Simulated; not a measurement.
Theory: DFT PBE, scalar-relativistic, plane waves, PAW. Settings: cutoff 420 eV, Γ-centred meshes spaced at most about 0.3 Å⁻¹, and about 0.25 Å⁻¹ or finer for metals (2π included), Gaussian smearing. No spin polarisation.

Formation energies are uncorrected and refer to the elements' standard structures at the same level.

Temperature and zero-point effects are left out. Larger cells and other orderings weren't all tried, so the list isn't exhaustive. Kohn–Sham gaps at this level usually fall short of measured ones. The reference form of Se is held partly by dispersion forces, which this level lacks.

A search for Cd₃Se₂ gave 6 distinct relaxed structures. Coordination counts Se atoms around Cd (those within 1.25 times the shortest such distance or 1.15 times the sum of covalent radii, 1.27 where that leaves under three; the shortest distance is added where it exceeds 1.18 times the sum of covalent radii; a slash parts the counts of unlike sites). Cells relaxed within their symmetry can be saddle points.

Question: What is the best candidate for Cd₃Se₂?

Answer: The one with space group P6_3/mmc (No. 194), reached from: Ti3C2 type (P6_3/mmc). It has a = 4.079 Å, c = 18.433 Å, 26.6 Å³/atom, a gap of 0.10 eV on the mesh. Around Cd on a site of symmetry 3m lie 1 Cd at 2.71 Å and 3 Se at 2.85 Å; around Cd on a site of symmetry -3m lie 6 Se at 2.88 Å; Se is surrounded by 6 Cd at 2.85–2.88 Å. Its energy over the elements is −0.387 eV/atom. Whether it is stable depends on the other phases of the system, which aren't compared here. An observed structure of this formula, if there is one, may be missing.

```yaml
crystal:
  lattice:
    - [4.07891, 0.00000, 0.00000]
    - [-2.03946, 3.53244, 0.00000]
    - [0.00000, 0.00000, 18.43314]
  atoms:
    - { symbol: Cd, position: [0.33333, 0.66667, 0.82352] }
    - { symbol: Cd, position: [0.66667, 0.33333, 0.32352] }
    - { symbol: Cd, position: [0.66667, 0.33333, 0.17648] }
    - { symbol: Cd, position: [0.33333, 0.66667, 0.67648] }
    - { symbol: Cd, position: [0.00000, 0.00000, 0.00000] }
    - { symbol: Cd, position: [0.00000, 0.00000, 0.50000] }
    - { symbol: Se, position: [0.66667, 0.33333, 0.91024] }
    - { symbol: Se, position: [0.33333, 0.66667, 0.41024] }
    - { symbol: Se, position: [0.66667, 0.33333, 0.58976] }
    - { symbol: Se, position: [0.33333, 0.66667, 0.08976] }
```

Question: How much higher is the P-3m1 structure with 34.2 Å³/atom and coordination Cd 4/6 from 4.1 Å (reached from: a cell proposed by chemical analogy)?

Answer: 88 meV/atom. Its gap on the mesh is 0.27 eV.

Question: How much higher is the P3m1 structure with 29.8 Å³/atom and coordination Cd 1/3/4 (reached from: a cell proposed by chemical analogy)?

Answer: 44 meV/atom. It has no gap on its mesh.
